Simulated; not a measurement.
**Dielectric response of LiH (001) films**

Wanted: ε of rocksalt LiH (001) by finite fields on slabs, and the band edges against the vacuum where run.

Main program and level: unnamed code; plane-wave DFT, PBE, built-in PAW, in the first sound run; inputs show where later runs differ.

Most raw output is cut from this account.

## (1) Starting point

The cell holds 6 atoms: 3 Li and 3 H. Cell: a = 2.885 Å, b = 2.885 Å, c = 22.080 Å, α = 90.0°, β = 90.0°, γ = 90.0°. It derives from LiH (rocksalt LiH). Vacuum lies along c.

Structure file:

```cif
data_structure
_symmetry_space_group_name_H-M 'P 1'
_symmetry_Int_Tables_number 1
_cell_length_a 2.8850
_cell_length_b 2.8850
_cell_length_c 22.0800
_cell_angle_alpha 90.000
_cell_angle_beta 90.000
_cell_angle_gamma 90.000
_cell_volume 183.78
loop_
_atom_site_label
_atom_site_type_symbol
_atom_site_fract_x
_atom_site_fract_y
_atom_site_fract_z
_atom_site_occupancy
Li1 Li 0.50000 0.50000 0.40761 1
H2 H 0.00000 0.00000 0.40761 1
Li3 Li 0.00000 0.00000 0.50000 1
H4 H 0.50000 0.50000 0.50000 1
Li5 Li 0.50000 0.50000 0.59239 1
H6 H 0.00000 0.00000 0.59239 1
```

## (2) Relaxing the film, 6 atoms, units 3

The structure is relaxed first, because levels and dipoles at a surface follow the positions of the outer atoms.

Input file input.yaml:

```yaml
crystal:
  lattice:
    - [2.88499567, 0.0, 0.0]
    - [0.0, 2.88499567, 0.0]
    - [0.0, 0.0, 22.08]
  atoms:
    - { symbol: Li, position: [0.5, 0.5, 0.4076086957] }
    - { symbol: H, position: [0.0, 0.0, 0.4076086957] }
    - { symbol: Li, position: [0.0, 0.0, 0.5] }
    - { symbol: H, position: [0.5, 0.5, 0.5] }
    - { symbol: Li, position: [0.5, 0.5, 0.5923913043] }
    - { symbol: H, position: [0.0, 0.0, 0.5923913043] }
kpoints:
  mp_grid: { grid: [10, 10, 1] }
hamiltonian:
  xc: pbe
scf:
  occupations: { method: fixed }
  convergence: { dr2_threshold: 1.0e-09 }
efield:
  axis: 3
  dipole_correction: true
  ramp_position: 0.97
  ramp_width: 0.06
relax:
  f_tol: 0.003
  max_steps: 100
output:
  write_potential: true
  write_density: true
  volumetric_format: npy
```

Started as:

```sh
$ dft run input.yaml --threads 4 --pin off --max-ram 6144MiB --backend cpu --events-out ev --progress --plain --runs-dir out
```

Wall time 4.2 s (4 threads of Arm Neoverse V1, shared host); peak memory 0.37 GiB.

The steps of the relaxation:

| step | energy less that of the first step (eV) | largest force component (eV/Å) |
| --- | --- | --- |
| 1 | 0.0000 | 0.2373 |
| 2 | 0.0329 | 0.4155 |
| 3 | -0.0216 | 0.0418 |
| 4 | -0.0230 | 0.0024 |

Relaxation step 2 was tried and not accepted.

Forces are held to the 8 operations that the run works with; a distortion that breaks them can't arise in this run.

The atoms that moved most (Å):

| atom | dx | dy | dz | length |
| --- | --- | --- | --- | --- |
| Li5 | 0.000 | 0.000 | -0.105 | 0.105 |
| Li1 | 0.000 | 0.000 | 0.105 | 0.105 |
| H2 | 0.000 | 0.000 | 0.047 | 0.047 |
| H6 | 0.000 | 0.000 | -0.047 | 0.047 |

Final coordinates:

```xyz
6
Lattice="2.8850 0.0000 0.0000 0.0000 2.8850 0.0000 0.0000 0.0000 22.0800" Properties=species:S:1:pos:R:3
Li    1.4425    1.4425    9.1054
H     0.0000    0.0000    9.0471
Li    0.0000    0.0000   11.0400
H     1.4425    1.4425   11.0400
Li    1.4425    1.4425   12.9746
H     0.0000    0.0000   13.0329
```

Numbers from this step:

| Property | Result |
| --- | --- |
| gap on the k-mesh | 2.418 eV |
| dipole along the normal | -1.06e-5 e·Å |
| ionisation energy, upper face | 4.120 eV |
| electron affinity, upper face | 1.702 eV |

Running mean over 2.04 Å of the planar mean; the ramp of the sawtooth is left out. Table of electron's electrostatic potential energy less the highest filled level by z:

| z (Å) | electron's electrostatic potential energy less the highest filled level (eV) |
| --- | --- |
| 3.0 | 4.12 |
| 3.5 | 4.12 |
| 4.0 | 4.12 |
| 4.5 | 4.12 |
| 5.0 | 4.12 |
| 5.5 | 4.12 |
| 6.0 | 4.11 |
| 6.5 | 4.08 |
| 7.0 | 3.96 |
| 7.5 | 3.54 |
| 8.0 | 1.98 |
| 8.5 | 0.163 |
| 9.0 | -0.447 |
| 9.5 | -0.669 |
| 10.0 | -0.913 |
| 10.5 | -0.766 |
| 11.0 | -0.643 |
| 11.5 | -0.730 |
| 12.0 | -0.914 |
| 12.5 | -0.710 |
| 13.0 | -0.488 |
| 13.5 | -6.0e-4 |
| 14.0 | 1.62 |
| 14.5 | 3.38 |
| 15.0 | 3.92 |
| 15.5 | 4.07 |
| 16.0 | 4.11 |
| 16.5 | 4.12 |
| 17.0 | 4.12 |
| 17.5 | 4.12 |
| 18.0 | 4.12 |
| 18.5 | 4.12 |
| 19.0 | 4.12 |

The relaxation took 4 steps and lowered the energy by 0.023 eV; the largest force on the free atoms ends at 0.0024 eV/Å.

The gap is 2.42 eV, with the valence edge 4.12 eV and the conduction edge 1.70 eV under the upper vacuum level.

## (3) Single point on the relaxed film, 6 atoms, units 3

The film was relaxed beforehand; a single point on the relaxed positions gives its levels and potential.

input.yaml, the sections that differ from step 2:

```yaml
crystal:
  lattice:
    - [2.88499567, 0.0, 0.0]
    - [0.0, 2.88499567, 0.0]
    - [0.0, 0.0, 22.08]
  atoms:
    - { symbol: Li, position: [0.5, 0.5, 0.4123811426] }
    - { symbol: H, position: [0.0, 0.0, 0.4097436627] }
    - { symbol: Li, position: [0.0, 0.0, 0.4999998221] }
    - { symbol: H, position: [0.5, 0.5, 0.5000001195] }
    - { symbol: Li, position: [0.5, 0.5, 0.5876186579] }
    - { symbol: H, position: [0.0, 0.0, 0.5902565952] }
output:
  eigenvalues: true
  write_potential: true
  write_density: true
  volumetric_format: npy
# kpoints, hamiltonian, scf, efield: as in step 2
# relax: removed
```

Wall time 1.7 s (4 threads); peak memory 0.37 GiB.

This step gave:

| Quantity | Value |
| --- | --- |
| dipole along the normal | -4.25e-6 e·Å |
| ionisation energy, upper face | 4.119 eV |

Running mean over 2.04 Å of the planar mean; the ramp of the sawtooth is left out. Table of electron's electrostatic potential energy less the highest filled level by z:

z (Å), electron's electrostatic potential energy less the highest filled level (eV) and a bar from the least value:
```
      3.0       4.12 ##############################
      3.5       4.12 ##############################
      4.0       4.12 ##############################
      4.5       4.12 ##############################
      5.0       4.12 ##############################
      5.5       4.12 ##############################
      6.0       4.11 ##############################
      6.5       4.08 ##############################
      7.0       3.96 #############################
      7.5       3.54 ###########################
      8.0       1.98 #################
      8.5       0.16 ######
      9.0      -0.45 ###
      9.5      -0.67 #
     10.0      -0.91 
     10.5      -0.77 #
     11.0      -0.64 ##
     11.5      -0.73 #
     12.0      -0.91 
     12.5      -0.71 #
     13.0      -0.49 ###
     13.5       0.00 #####
     14.0       1.62 ###############
     14.5       3.38 ##########################
     15.0       3.92 #############################
     15.5       4.07 ##############################
     16.0       4.11 ##############################
     16.5       4.12 ##############################
     17.0       4.12 ##############################
     17.5       4.12 ##############################
     18.0       4.12 ##############################
     18.5       4.12 ##############################
     19.0       4.12 ##############################
```

The gap is 2.42 eV, with the valence edge 4.12 eV and the conduction edge 1.70 eV under the upper vacuum level.

## (4) Single point, 6 atoms, units 3, field 0.1 V/Å

A sawtooth potential applies the field, turning back in the middle of the vacuum. With the dipole correction the typed value is the field outside the slab. The induced dipole is small, so the SCF threshold is tight.

input.yaml, as its differences from that of step 3:

```diff
@@ -18,3 +18,3 @@
   occupations: { method: fixed }
-  convergence: { dr2_threshold: 1.0e-09 }
+  convergence: { dr2_threshold: 1.0e-10 }
 efield:
@@ -24,4 +24,4 @@
   ramp_width: 0.06
+  amplitude: 0.1
 output:
-  eigenvalues: true
   write_potential: true
```

The job ended after 1.9 s (4 threads; peak memory 0.35 GiB).

Numbers from this step:

| Property | Result |
| --- | --- |
| gap on the k-mesh | 2.381 eV |
| dipole along the normal | 0.02382 e·Å |

The dipole is 0.0238 e·Å, and the gap on the mesh 2.381 eV.

## (5) Atoms held, 6 atoms, units 3, field -0.1 V/Å

input.yaml, as its differences from that of step 4:

```diff
@@ -24,3 +24,3 @@
   ramp_width: 0.06
-  amplitude: 0.1
+  amplitude: -0.1
 output:
```

It took 1.9 s on 4 threads; peak memory 0.36 GiB; 7 s of CPU time.

The dipole is -0.0238 e·Å, and the gap on the mesh 2.381 eV.

## (6) Response with the atoms held, 6 atoms, units 3

This step: plane-wave DFT, PBE, built-in PAW; response to a field along the normal, atoms held.

The two fields give this film's response with the atoms held: the electronic part.

This step gave:

```yaml
equivalent_conductor_thickness_p_eps_0ae: 5.180 Å
distance_between_the_outer_atoms: 3.986 Å
thickness: 6.12 Å
```

Local field over the applied field, running mean. From the potentials at -0.1 and 0.1 V/Å; running mean over 2.04 Å, taken twice. The local field over applied field by z:

z (Å), local field over applied field and a bar from the least value:
```
      4.5      0.998 ##############################
      5.0      0.995 ##############################
      5.5      0.985 #############################
      6.0      0.962 #############################
      6.5      0.913 ###########################
      7.0      0.821 #######################
      7.5      0.686 ##################
      8.0      0.529 ############
      8.5      0.386 ######
      9.0      0.286 ##
      9.5      0.238 
     10.0      0.229 
     10.5      0.234 
     11.0      0.238 
     11.5      0.235 
     12.0      0.229 
     12.5      0.235 
     13.0      0.275 ##
     13.5      0.367 #####
     14.0      0.505 ###########
     14.5      0.661 #################
     15.0      0.802 ######################
     15.5      0.901 ##########################
     16.0      0.957 ############################
     16.5      0.983 #############################
     17.0      0.994 ##############################
     17.5      0.998 ##############################
```

Electrons, planar mean, per unit field. The induced electron density by z:

z (Å), induced electron density (e/Å³ per V/Å) and a bar from the least value:
```
      4.5    0.00001 ###############
      5.0    0.00002 ###############
      5.5    0.00005 ###############
      6.0    0.00014 ################
      6.5    0.00036 #################
      7.0    0.00087 ###################
      7.5    0.00191 ########################
      8.0    0.00327 ##############################
      8.5    0.00336 ##############################
      9.0    0.00009 ################
      9.5   -0.00240 #####
     10.0   -0.00035 ##############
     10.5    0.00187 #######################
     11.0    0.00034 #################
     11.5   -0.00202 ######
     12.0   -0.00009 ###############
     12.5    0.00228 #########################
     13.0    0.00069 ##################
     13.5   -0.00309 ##
     14.0   -0.00345 
     14.5   -0.00213 ######
     15.0   -0.00100 ###########
     15.5   -0.00042 #############
     16.0   -0.00016 ##############
     16.5   -0.00006 ###############
     17.0   -0.00002 ###############
     17.5   -0.00001 ###############
```

By hand: between -0.1 and 0.1 V/Å the dipole changes by 0.04765 e·Å, a slope of 0.2383 e·Å²/V. A perfect conductor of thickness t has p = ε₀AEt, so t = 180.95 × 0.2383 / 8.323 = 5.18 Å (e/ε₀ = 180.95 V·Å, A in Å²).

The induced dipole is that of a conductor 5.18 Å thick.

## (7) Field on, atoms free, 6 atoms, field 0.05 V/Å

This step: plane-wave DFT, PBE, built-in PAW.

Now the atoms may follow the field. A weak field makes forces of meV/Å to tens of meV/Å, so the force tolerance is set well below the usual one.

input.yaml, as its differences from that of step 5:

```diff
@@ -24,3 +24,6 @@
   ramp_width: 0.06
-  amplitude: -0.1
+  amplitude: 0.05
+relax:
+  f_tol: 0.0006
+  max_steps: 70
 output:
```

Elapsed: 4.7 s, on 4 threads; peak memory 0.36 GiB; 17 s of CPU time.

Hardly anything moved in the relaxation; the energy changed by under 0.2 meV an atom.

This step gave:

| Item | Value |
| --- | --- |
| gap on the k-mesh | 2.418 eV |
| dipole along the normal | 0.01465 e·Å |

The relaxation took 5 steps and lowered the energy by 7.6e-5 eV; the largest force on the free atoms ends at 2.8e-4 eV/Å.

The dipole is 0.0146 e·Å, and the gap on the mesh 2.418 eV.

## (8) Field on, atoms free, 6 atoms, field -0.05 V/Å

The opposite sign, again from the field-free geometry; the difference of the two cancels what relaxes without a field.

input.yaml, as its differences from that of step 7:

```diff
@@ -24,3 +24,3 @@
   ramp_width: 0.06
-  amplitude: 0.05
+  amplitude: -0.05
 relax:
```

It took 4.7 s on 4 threads; peak memory 0.36 GiB; 17 s of CPU time.

No atom moved by 0.005 Å in the relaxation.

The relaxation took 5 steps and lowered the energy by 7.5e-5 eV; the largest force on the free atoms ends at 2.8e-4 eV/Å.

The dipole is -0.0146 e·Å, and the gap on the mesh 2.418 eV.

## (9) Response with the atoms relaxed, 6 atoms, units 3

This step: plane-wave DFT, PBE, built-in PAW; response to a field along the normal, atoms relaxed.

The two relaxed runs give the static response.

Numbers from this step:

```yaml
equivalent_conductor_thickness_p_eps_0ae: 6.369 Å
distance_between_the_outer_atoms: 3.982 Å
```

Local field over the applied field, running mean. From the potentials at -0.05 and 0.05 V/Å; running mean over 2.04 Å, taken twice. Local field over applied field against z:

| z (Å) | local field over applied field |
| --- | --- |
| 4.5 | 0.998 |
| 5.0 | 0.995 |
| 5.5 | 0.987 |
| 6.0 | 0.966 |
| 6.5 | 0.919 |
| 7.0 | 0.809 |
| 7.5 | 0.642 |
| 8.0 | 0.418 |
| 8.5 | 0.221 |
| 9.0 | 0.0937 |
| 9.5 | 0.0171 |
| 10.0 | 0.0417 |
| 10.5 | 0.0701 |
| 11.0 | 0.0590 |
| 11.5 | 0.0717 |
| 12.0 | 0.0470 |
| 12.5 | 0.0157 |
| 13.0 | 0.0778 |
| 13.5 | 0.194 |
| 14.0 | 0.384 |
| 14.5 | 0.606 |
| 15.0 | 0.787 |
| 15.5 | 0.907 |
| 16.0 | 0.961 |
| 16.5 | 0.985 |
| 17.0 | 0.994 |
| 17.5 | 0.998 |

The induced dipole is that of a conductor 6.37 Å thick.

## (10) Relaxation, 10 atoms, units 5

This step: plane-wave DFT, PBE, built-in PAW.

System of this step: LiH (001), 5 units. The cell holds 10 atoms: 5 Li and 5 H. Cell: a = 2.885 Å, b = 2.885 Å, c = 26.160 Å, α = 90.0°, β = 90.0°, γ = 90.0°. It derives from LiH (rocksalt LiH). Vacuum lies along c.

The next thickness, treated alike, so that differences show the interior and the faces cancel.

Input file input.yaml:

```yaml
crystal:
  lattice:
    - [2.88499567, 0.0, 0.0]
    - [0.0, 2.88499567, 0.0]
    - [0.0, 0.0, 26.16]
  atoms:
    - { symbol: Li, position: [0.5, 0.5, 0.3440366972] }
    - { symbol: H, position: [0.0, 0.0, 0.3440366972] }
    - { symbol: Li, position: [0.0, 0.0, 0.4220183486] }
    - { symbol: H, position: [0.5, 0.5, 0.4220183486] }
    - { symbol: Li, position: [0.5, 0.5, 0.5] }
    - { symbol: H, position: [0.0, 0.0, 0.5] }
    - { symbol: Li, position: [0.0, 0.0, 0.5779816514] }
    - { symbol: H, position: [0.5, 0.5, 0.5779816514] }
    - { symbol: Li, position: [0.5, 0.5, 0.6559633028] }
    - { symbol: H, position: [0.0, 0.0, 0.6559633028] }
kpoints:
  mp_grid: { grid: [10, 10, 1] }
hamiltonian:
  xc: pbe
scf:
  occupations: { method: fixed }
  convergence: { dr2_threshold: 1.0e-09 }
efield:
  axis: 3
  dipole_correction: true
  ramp_position: 0.97
  ramp_width: 0.06
relax:
  f_tol: 0.003
  max_steps: 100
output:
  write_potential: true
  write_density: true
  volumetric_format: npy
```

It took 8.5 s on 4 threads; peak memory 0.43 GiB.

The steps of the relaxation:

| step | energy less that of the first step (eV) | largest force component (eV/Å) |
| --- | --- | --- |
| 1 | 0.0000 | 0.2318 |
| 2 | 0.0303 | 0.3641 |
| 3 | -0.0230 | 0.0331 |
| 4 | -0.0271 | 0.0138 |
| 5 | -0.0277 | 0.0031 |
| 6 | -0.0277 | 0.0006 |

Relaxation step 2 was tried and not accepted.

Forces are held to the 8 operations that the run works with; a distortion that breaks them can't arise in this run.

The atoms that moved most (Å):

| atom | dx | dy | dz | length |
| --- | --- | --- | --- | --- |
| Li9 | 0.000 | 0.000 | -0.158 | 0.158 |
| Li1 | 0.000 | 0.000 | 0.158 | 0.158 |
| H2 | 0.000 | 0.000 | 0.099 | 0.099 |
| H10 | 0.000 | 0.000 | -0.099 | 0.099 |
| H4 | 0.000 | 0.000 | 0.058 | 0.058 |
| H8 | 0.000 | 0.000 | -0.058 | 0.058 |
| Li7 | 0.000 | 0.000 | -0.051 | 0.051 |
| Li3 | 0.000 | 0.000 | 0.051 | 0.051 |

The relaxed structure:

```cif
data_structure
_symmetry_space_group_name_H-M 'P 1'
_symmetry_Int_Tables_number 1
_cell_length_a 2.8850
_cell_length_b 2.8850
_cell_length_c 26.1600
_cell_angle_alpha 90.000
_cell_angle_beta 90.000
_cell_angle_gamma 90.000
_cell_volume 217.73
loop_
_atom_site_label
_atom_site_type_symbol
_atom_site_fract_x
_atom_site_fract_y
_atom_site_fract_z
_atom_site_occupancy
Li1 Li 0.50000 0.50000 0.35008 1
H2 H 0.00000 0.00000 0.34784 1
Li3 Li 0.00000 0.00000 0.42396 1
H4 H 0.50000 0.50000 0.42422 1
Li5 Li 0.50000 0.50000 0.50000 1
H6 H 0.00000 0.00000 0.50000 1
Li7 Li 0.00000 0.00000 0.57604 1
H8 H 0.50000 0.50000 0.57578 1
Li9 Li 0.50000 0.50000 0.64992 1
H10 H 0.00000 0.00000 0.65216 1
```

The relaxation took 6 steps and lowered the energy by 0.028 eV; the largest force on the free atoms ends at 6.4e-4 eV/Å.

The gap is 2.55 eV, with the valence edge 4.19 eV and the conduction edge 1.64 eV under the upper vacuum level.

## (11) Single point on the relaxed film, 10 atoms, units 5

input.yaml, the sections that differ from step 10:

```yaml
crystal:
  lattice:
    - [2.88499567, 0.0, 0.0]
    - [0.0, 2.88499567, 0.0]
    - [0.0, 0.0, 26.16]
  atoms:
    - { symbol: Li, position: [0.5, 0.5, 0.3500841143] }
    - { symbol: H, position: [0.0, 0.0, 0.3478364117] }
    - { symbol: Li, position: [0.0, 0.0, 0.4239602683] }
    - { symbol: H, position: [0.5, 0.5, 0.424219571] }
    - { symbol: Li, position: [0.5, 0.5, 0.4999999315] }
    - { symbol: H, position: [0.0, 0.0, 0.5000000969] }
    - { symbol: Li, position: [0.0, 0.0, 0.5760396014] }
    - { symbol: H, position: [0.5, 0.5, 0.575780568] }
    - { symbol: Li, position: [0.5, 0.5, 0.6499157708] }
    - { symbol: H, position: [0.0, 0.0, 0.6521636662] }
output:
  eigenvalues: true
  write_potential: true
  write_density: true
  volumetric_format: npy
  elf: true
# kpoints, hamiltonian, scf, efield: as in step 10
# relax: removed
```

The job ended after 3.1 s (4 threads; peak memory 0.45 GiB).

The gap is 2.55 eV, with the valence edge 4.19 eV and the conduction edge 1.64 eV under the upper vacuum level.

## (12) Single point, 10 atoms, units 5, field 0.1 V/Å

input.yaml, as its differences from that of step 11:

```diff
@@ -22,3 +22,3 @@
   occupations: { method: fixed }
-  convergence: { dr2_threshold: 1.0e-09 }
+  convergence: { dr2_threshold: 1.0e-10 }
 efield:
@@ -28,4 +28,4 @@
   ramp_width: 0.06
+  amplitude: 0.1
 output:
-  eigenvalues: true
   write_potential: true
@@ -33,2 +33 @@
   volumetric_format: npy
-  elf: true
```

Wall time 3 s (4 threads); peak memory 0.43 GiB.

The dipole is 0.0379 e·Å, and the gap on the mesh 2.425 eV.

## (13) Single point, 10 atoms, units 5, field -0.1 V/Å

input.yaml, as its differences from that of step 12:

```diff
@@ -28,3 +28,3 @@
   ramp_width: 0.06
-  amplitude: 0.1
+  amplitude: -0.1
 output:
```

The job ended after 3 s (4 threads; peak memory 0.43 GiB; 11 s of CPU time).

The dipole is -0.0379 e·Å, and the gap on the mesh 2.425 eV.

## (14) Response with the atoms held, 10 atoms, units 5

This step: plane-wave DFT, PBE, built-in PAW; response to a field along the normal, atoms held.

Local field over the applied field, running mean. From the potentials at -0.1 and 0.1 V/Å; running mean over 2.04 Å, taken twice. The local field over applied field by z:

| z (Å) | local field over applied field |
| --- | --- |
| 4.5 | 0.998 |
| 5.0 | 0.995 |
| 5.5 | 0.986 |
| 6.0 | 0.964 |
| 6.5 | 0.917 |
| 7.0 | 0.829 |
| 7.5 | 0.697 |
| 8.0 | 0.541 |
| 8.5 | 0.395 |
| 9.0 | 0.289 |
| 9.5 | 0.237 |
| 10.0 | 0.224 |
| 10.5 | 0.229 |
| 11.0 | 0.236 |
| 11.5 | 0.239 |
| 12.0 | 0.239 |
| 12.5 | 0.239 |
| 13.0 | 0.239 |
| 13.5 | 0.239 |
| 14.0 | 0.239 |
| 14.5 | 0.239 |
| 15.0 | 0.237 |
| 15.5 | 0.231 |
| 16.0 | 0.225 |
| 16.5 | 0.229 |
| 17.0 | 0.267 |
| 17.5 | 0.356 |
| 18.0 | 0.492 |
| 18.5 | 0.648 |
| 19.0 | 0.791 |
| 19.5 | 0.894 |
| 20.0 | 0.953 |
| 20.5 | 0.981 |
| 21.0 | 0.993 |
| 21.5 | 0.997 |

The induced dipole is that of a conductor 8.25 Å thick.

(Continued in part 2 of 3.)

[Logs are printed without paths, hosts, clocks, repeated set-up lines and the standing remarks that a program may print on its own settings, such as how far it seeks lower states.]

[Hosts, paths, dates, database ids (printed as entryN), source tags and the programs' standing remarks are cut or masked in the printed files.]

[Maps of the electrostatic potential energy from the program leave out the sawtooth potential of an applied field or a dipole correction, so their vacuum need not be flat; planar profiles and work functions include it.]
